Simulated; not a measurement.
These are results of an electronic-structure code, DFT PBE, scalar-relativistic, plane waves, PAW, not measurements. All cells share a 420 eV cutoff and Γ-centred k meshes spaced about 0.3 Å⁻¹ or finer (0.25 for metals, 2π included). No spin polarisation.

Temperature and zero-point effects are left out.

Two forms of Ga₄As₃P were relaxed alike.

A.

```
CELL_PARAMETERS angstrom
-2.84213 2.84213 5.68245
2.84213 -2.84213 5.68245
2.84213 2.84213 -5.68245
ATOMIC_POSITIONS crystal
Ga 0.12071 0.12071 0.48682
Ga 0.63389 0.63389 0.51318
Ga 0.36611 0.87929 0.00000
Ga 0.87929 0.36611 0.00000
P 0.00000 0.00000 0.00000
As 0.25000 0.75000 0.50000
As 0.75000 0.25000 0.50000
As 0.50000 0.50000 0.00000
```

B.

```
CELL_PARAMETERS angstrom
8.01272 0.00000 0.00000
0.00000 6.93801 0.00000
0.00000 0.00000 6.60247
ATOMIC_POSITIONS crystal
Ga 0.00000 0.83114 0.36434
Ga 0.50000 0.84372 0.37813
Ga 0.74387 0.33005 0.37789
Ga 0.25613 0.33005 0.37789
Ga 0.24387 0.66995 0.87789
Ga 0.75613 0.66995 0.87789
Ga 0.50000 0.16886 0.86434
Ga 0.00000 0.15628 0.87813
P 0.50000 0.16808 0.50029
P 0.00000 0.83192 0.00029
As 0.25055 0.66809 0.50049
As 0.74945 0.66809 0.50049
As 0.00000 0.16407 0.50050
As 0.50000 0.83593 0.00049
As 0.24945 0.33191 0.00049
As 0.75055 0.33191 0.00049
```

Question: Which is lower in energy, and by how much?

Answer: A is lower, by 10 meV/atom. A has P and As ordered on zinc blende sites, space group I-42m (No. 121), 23.0 Å³/atom and a gap of 0.50 eV on its mesh; B has P and As ordered on wurtzite sites, space group Pmn2_1 (No. 31), 22.9 Å³/atom and a gap of 0.51 eV. Counting As or P atoms around Ga (for each partner element, those within 1.25 times its shortest distance or 1.15 times the sum of covalent radii, where it is the nearest in units of that sum or under 1.3), A and B both have Ga 4. Both come from trial cells of a structure search.

Kohn–Sham gaps at this level usually fall short of measured ones. With atoms moved at random, A came back. B had no clear such test and can be a saddle point.

Of two of the runs behind this (PBE cell relaxation; inputs of 8 to 16 atoms), the shorter needed 2.9 min of wall time and the longer 6.7 min, on 1 to 4 threads of Intel Xeon Platinum 8259CL (Skylake/Cascade Lake). Launch command of the longer: `dft run input.yaml --threads 1 --pin off --max-ram 2560MiB --backend cpu --events-out ev --progress --plain --runs-dir out`. The hosts were shared with other jobs. The program was a development build.
